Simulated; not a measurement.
**Ta5Si3 under strain — field gradients at the nuclei**

The cell is a structure deposited in the COD, relaxed with PBE at fixed cell and then changed (z compressed by 2 %, ions relaxed).

```
Ta Si
1.0
    -3.25850    3.25850    5.81777
     3.25850   -3.25850    5.81777
     3.25850    3.25850   -5.81777
Ta Si
10 6
Direct
  0.81468 0.31468 0.82882
  0.31468 0.48586 0.50000
  0.48586 0.98586 0.17118
  0.98586 0.81468 0.50000
  0.68532 0.51414 0.50000
  0.18532 0.68532 0.17118
  0.01414 0.18532 0.50000
  0.51414 0.01414 0.82882
  0.00000 0.00000 0.00000
  0.50000 0.50000 0.00000
  0.25000 0.25000 0.00000
  0.75000 0.75000 0.00000
  0.86988 0.36988 0.23976
  0.36988 0.13012 0.50000
  0.13012 0.63012 0.76024
  0.63012 0.86988 0.50000
```

Atom numbers follow the list; atoms alike are taken as one site, whose name carries the number of the first.

All values are calculated (DFT, PBE, plane waves and PAW, scalar-relativistic, 420 eV cutoff, Γ-centred 8×8×8 k-points, Fermi–Dirac smearing 0.05 eV), not measured.

C_Q = eQV_zz/h, which is 24.18 MHz for Q = 1 b and V_zz = 10²¹ V/m²; η = (V_xx − V_yy)/V_zz. Directions are in the Cartesian axes of the cell vectors above, for the atom listed; none is given where the gradient is under 0.02 or η is above 0.95.

```json
{"site": "Ta1", "first atom": "1", "first shell": "5 Si at 2.58–2.70 Å, 6 Ta at 2.81–3.16 Å; also 5 Ta at 3.44–3.50 Å", "V_zz (10²¹ V/m²)": "-10.72", "η": "0.76", "direction of V_zz (x, y, z)": "0.27 0.27 0.92"}
{"site": "Ta9", "first atom": "9", "first shell": "6 Si at 2.56–2.91 Å, 8 Ta at 3.00 Å", "V_zz (10²¹ V/m²)": "9.63", "η": "0.00", "direction of V_zz (x, y, z)": "0.00 0.00 1.00"}
{"site": "Si11", "first atom": "11", "first shell": "10 Ta at 2.70–2.91 Å", "V_zz (10²¹ V/m²)": "1.61", "η": "0.00", "direction of V_zz (x, y, z)": "0.00 0.00 1.00"}
{"site": "Si13", "first atom": "13", "first shell": "1 Si at 2.40 Å, 8 Ta at 2.56–2.61 Å", "V_zz (10²¹ V/m²)": "2.34", "η": "0.53", "direction of V_zz (x, y, z)": "0.71 0.71 0.00"}
```

An axis of threefold or higher order runs through Ta9 and Si11, so V_zz lies along it and η is zero. At Si13 V_zz points along its shortest bond, to Si (within 1°).

With no gap above 0.1 eV, as in a metal, the gradients converge slowly in k; expect changes of a tenth or more on a denser mesh. Without spin–orbit coupling the gradients at and beside Ta can be off by some per cent, at some sites by more. With these PAW files V_zz is typically within 2 to 3 % of all-electron values, but misses above 10 % occur on Ta. At this changed cell the PBE pressure is 9 GPa.

Time and hardware: the run behind this (16 atoms in its input) took 44 s of wall time on 4 threads of Intel Xeon Platinum 8488C (Sapphire Rapids), with a peak memory of 1.7 GiB. Command: `dft run input.yaml --threads 4 --pin off --max-ram 8192MiB --backend cpu --events-out ev --progress --plain --runs-dir out`. The host was shared, so the time is rough. The program was a development build.
